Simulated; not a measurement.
# Two states of CsFeO

```
O Fe Cs
1.0
     5.91754    0.07641    0.06114
     2.89246   -4.79380    0.09834
    -0.05271    0.06734   -5.05888
O Fe Cs
2 2 2
Direct
  0.87154 0.24658 0.76053
  0.12053 0.74359 0.24726
  0.00445 0.99339 0.99211
  0.99265 0.00549 0.50395
  0.32553 0.34489 0.74474
  0.66209 0.66657 0.24668
```

Single point with PBE, with U_eff = 3.36 eV on Fe d (all-electron-ortho-atomic projectors). Cutoff 420 eV, PAW datasets, 4×4×4 (shifted by 0, 0.5, 0.5 steps) k mesh, fermi-dirac filling (width 0.1 eV).

State A: Fe3 up, Fe4 up (collinear spin). State B: Fe3 up, Fe4 down (collinear spin).

**Question.** Which state is lower, and how do they differ?

**Answer.** State B is lower by 39.4 meV an atom at zero smearing.

| state | free energy (meV/atom) | largest moment in a small sphere (μB) | net moment (μB/cell) | gap on mesh (eV) | pressure (GPa) | largest force (eV/Å) |
| --- | --- | --- | --- | --- | --- | --- |
| A | 39.3 | 2.40 | 6.00 | 1.00 | 10.2 | 3.80 |
| B | 0.0 | 2.38 | 0.00 | 1.27 | 9.6 | 3.70 |

Origin: a cell with some sites substituted, so it need not be a known compound. Caveats: an odd or shifted mesh can miss the band edges, so this level's true gap may be smaller; atoms or cell far from equilibrium; gaps of Fe, Co and Ni magnets come out low on these datasets.

Timing: of two timed runs behind this (inputs of 6 atoms), the shorter took 28 s of wall time and the longer 60 s, on one thread (processor not recorded). The program was a development build.
